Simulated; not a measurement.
This guess for Zn₂CdSe₃ is about to be relaxed.

```
Zn Cd Se
1.0
     4.02404    0.00000    0.00000
    -2.01202    3.48492    0.00000
     0.00000    0.00000   19.69344
Zn Cd Se
4 2 6
Direct
  0.66667 0.33333 0.16665
  0.66667 0.33333 0.83332
  0.33333 0.66667 0.66665
  0.33333 0.66667 0.99998
  0.66667 0.33333 0.49998
  0.33333 0.66667 0.33332
  0.66667 0.33333 0.29197
  0.66667 0.33333 0.62530
  0.66667 0.33333 0.95864
  0.33333 0.66667 0.12530
  0.33333 0.66667 0.45864
  0.33333 0.66667 0.79197
```

Computed with DFT PBE, scalar-relativistic, plane waves, PAW. Cutoff 420 eV, Gaussian smearing, Γ-centred meshes. Cell and atoms relax first on a coarse mesh and then on a converged one. In between, the cell is made exact in the group found at 0.06 Å. The steps can't lower the symmetry of their start. No spin polarisation.

A guess keeps its type if space group and coordination stay and the shape of the cell changes little (axis ratios within about 15 %, angles within 6°); the volume may change.

**Question.** Does it keep its structure type, or change into something else?

**Answer.** It keeps its type. The symmetry stays P3m1 (No. 156). The volume per atom grows by 11.0 %, from 23.0 to 25.6 Å³. The shortest distance goes from 2.46 Å (Cd–Se and Zn–Se) to 2.48 Å (Zn–Se). The ratio c/a of the conventional cell changes by a factor of 1.01. Counting neighbours within 15 % of an atom's shortest distance, the start has Cd 4, Se 4, Zn 4 and the end Cd 4, Se 4, Zn 4.

The last run used a 12×12×2 mesh (in the run's order of axes) for its 12-atom cell and Gaussian smearing of 0.02 eV. A structure relaxed within its symmetry needn't be a true minimum.

Wall times with 12 atoms in the input, where recorded: PBE single point, 9.2 s; PBE cell relaxation (2 runs), 67 s to 3.7 min each. They ran on one thread of Intel Xeon 6975P-C (Granite Rapids). Launch command: `dft run input.yaml --threads 1 --pin off --max-ram 2560MiB --backend cpu --events-out ev --progress --plain --runs-dir out`. This isn't a like-for-like benchmark. The hosts were shared with other jobs. The program was a development build.
